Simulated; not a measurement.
## Kick test of a cell of Y3ScO6

It was reached by relaxing an invented guess, and it needn't be the stable form of this composition.

All numbers below come from DFT PBE, scalar-relativistic, plane waves, PAW. Settings: cutoff 420 eV, Γ-centred mesh 6×6×2 on the computed 10-atom cell, Gaussian smearing of 0.02 eV; no spin polarisation.

The cell below (10 atoms, space group P3m1 (No. 156)) is relaxed within its symmetry.

```
CELL_PARAMETERS angstrom
3.61067 0.00000 0.00000
-1.80534 3.12694 0.00000
0.00000 0.00000 11.64246
ATOMIC_POSITIONS crystal
Y 0.66667 0.33333 0.87148
Y 0.33333 0.66667 0.12834
Y 0.33333 0.66667 0.61159
Sc 0.66667 0.33333 0.36886
O 0.66667 0.33333 0.18879
O 0.66667 0.33333 0.67300
O 0.33333 0.66667 0.33288
O 0.33333 0.66667 0.82310
O 0.00000 0.00000 0.00836
O 0.00000 0.00000 0.49358
```

For the test it was strained at random (σ = 1.5 % a component), the atoms were moved at random (σ = 0.10 Å), and all was relaxed again on a coarse 6×6×1 mesh (in the run’s order of axes) with 0.10 eV smearing, with no symmetry imposed.

Problem. Is the structure stable against such a distortion?

Solution. It doesn't return. The energy falls by 29 meV/atom on that mesh, the volume changes by 5.4 %, and the end has space group R3m (No. 160) at a loose tolerance. Relaxed again on a 6×6×6 mesh with 0.02 eV smearing, the new structure lies 29 meV/atom below the first (mesh in the axes of the run's cell; the cell below is made exact in the group named). Space group R3m (No. 160), trigonal, a = 3.634 Å, c = 36.339 Å. Y on its first site has 4 O at 2.16–2.27 Å and 3 O at 2.66 Å; Y on its second site is surrounded by 3 O at 2.22 Å, 4 O at 2.49–2.59 Å, 1 O at 3.49 Å and 3 Sc at 3.57 Å; Sc has 1 O at 1.96 Å, 4 O at 2.12–2.16 Å, 3 Y at 3.57 Å, 6 Sc at 3.63 Å and 3 Y at 3.86 Å; O on its first site is surrounded by 1 Sc at 2.16 Å, 3 Y at 2.22 Å and 6 O at 2.80–2.95 Å; 6 more sites not described.

```
CELL_PARAMETERS angstrom
1.81710 1.04910 12.11293
-1.81710 1.04910 12.11293
0.00000 -2.09821 12.11293
ATOMIC_POSITIONS crystal
Y 0.40966 0.40966 0.40966
Y 0.66101 0.66101 0.66101
Y 0.82583 0.82583 0.82583
Sc 0.24816 0.24816 0.24816
O 0.30751 0.30751 0.30751
O 0.47200 0.47200 0.47200
O 0.58972 0.58972 0.58972
O 0.75703 0.75703 0.75703
O 0.03121 0.03121 0.03121
O 0.19413 0.19413 0.19413
```

Wall times with 10 atoms in the input, where recorded: PBE single point, 1.4 s; PBE cell relaxation (3 runs), 15 s to 1.8 min each. They ran on 4 threads of Arm Neoverse V1. Launch command: `dft run input.yaml --threads 4 --pin off --max-ram 8192MiB --backend cpu --events-out ev --progress --plain --runs-dir out`. This isn't a like-for-like benchmark. The hosts were shared with other jobs. The program was a development build.
